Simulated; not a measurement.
**Ca, beta-Sn type: geometry optimisation**

Theory: DFT, BLYP, plane waves (420 eV) with PAW, scalar-relativistic. The PAW files were generated under PBE, with cores re-solved for the functional.

k-point mesh 10×10×7, Fermi-Dirac smearing 0.1 eV, no spin polarisation. Cell and atoms relax.

Starting structure:

```yaml
crystal:
  lattice:
    - [-3.4747458143, 3.4747458143, 1.8972112146]
    - [3.4747458143, -3.4747458143, 1.8972112146]
    - [3.4747458143, 3.4747458143, -1.8972112146]
  atoms:
    - { symbol: Ca, position: [0.0, 0.0, 0.0] }
    - { symbol: Ca, position: [0.75, 0.25, 0.5] }
hamiltonian:
  xc: blyp
  pseudopotentials:
    kind: paw
    paw:
      Ca: "pseudopotentials/Ca.paw"
basis:
  ecutwfc: 420
  fft_grid_basis: typed
kpoints:
  mp_grid: { grid: [10, 10, 7], shift: [0, 0, 0] }
magnetization:
  spin_polarized: false
scf:
  occupations: { method: fermi_dirac, width: 0.1 }
relax:
  max_steps: 60
  f_tol: 0.01
  cell: {}
```

The pressure at the start is -0.5 GPa. By how much does the volume change?

From 45.81 to 43.92 Å³ per atom, -4.1 %. The final cell has a = 6.890 Å, c = 3.700 Å (c/a = 0.537).

How much energy does the relaxation gain?

3.8 meV per atom.

Path of the relaxation (the plane waves are chosen anew near the end, which can shift the energy a little):

```tsv
step	E − E(final) (meV/atom)	V (Å³/atom)	P (GPa)	max force (eV/Å)
0	3.75	45.813	-0.45	0.000
1	1.61	45.189	-0.31	0.000
2	-0.02	43.858	0.01	0.000
3	-0.03	43.916	0.00	0.001
4	0.00	43.916	0.00	0.001
```

The k-point mesh keeps fewer symmetry operations than the starting structure has, so the cell can leave it.

Time and hardware: the BLYP relaxation behind this (2 atoms in its input) needed 29 s of wall time on 2 threads of Arm Neoverse V1. The host was shared with other jobs. The program was a development build.
